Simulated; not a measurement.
# CuI: a single-point run

Wanted: a converged single-point run for CuI, and a check of what comes out. The structure is shown as the input types it. The cell is built on a prototype (CsCl type) and needn't be the phase found in nature.

Computed with an electronic-structure code (density functional or hybrid calculation with the settings of its input, plane waves (as first typed), unless a step's input says otherwise).

3 further runs of the same task are left out: 3 that didn't finish.

**1. The structure to begin with**

It takes space group Pm-3m (No. 221, cubic). Conventional cell: a = 3.661 Å, b = 3.661 Å, c = 3.661 Å, α = 90.00°, β = 90.00°, γ = 90.00°. Cu (site symmetry m-3m) has 8 I at 3.17 Å as nearest neighbours. I (site symmetry m-3m) is surrounded by 8 Cu at 3.17 Å.

As a file:

```
Cu I
1.0
     3.66139    0.00000    0.00000
     0.00000    3.66139    0.00000
     0.00000    0.00000    3.66139
Cu I
1 1
Direct
  0.00000 0.00000 0.00000
  0.50000 0.50000 0.50000
```

**2. Running it**

input.yaml reads:

```yaml
crystal:
  lattice:
    - [3.6613896554, 0.0, 0.0]
    - [0.0, 3.6613896554, 0.0]
    - [0.0, 0.0, 3.6613896554]
  atoms:
    - { symbol: Cu, position: [0.0, 0.0, 0.0] }
    - { symbol: I, position: [0.5, 0.5, 0.5] }
kpoints:
  mp_grid: { grid: [6, 6, 6] }
hamiltonian:
  xc: pbesol
scf:
  occupations: { method: fermi_dirac, width: 0.02 }
  n_extra_bands: 4
  max_iter: 97
output:
  forces: true
  stress: true
  eigenvalues: true
basis:
  ecutwfc: 160
```

Launch:

```sh
$ dft run input.yaml --threads 4 --pin off --max-ram 3686MiB --backend cpu --events-out ev --progress --plain --runs-dir out
```

Q: Will this input give a usable result? If not, why, and what should change?

The program finished normally, with warnings (cutoff below recommended). Its log warns: «basis.ecutwfc = 160 eV is below the records' recommended 420 eV ...»

In the input, basis.ecutwfc is 160. With so few plane waves the basis is incomplete by a wide margin. The potentials' recommended cutoff is 420 eV.

To check: delete basis.ecutwfc (the default then holds).

Of two timed runs behind this (inputs of 2 atoms), the shorter took 1.7 s of wall time and the longer 2.8 s, on 4 threads (processor not recorded). Among them: PBEsol single point, 2.8 s. The program was a development build.
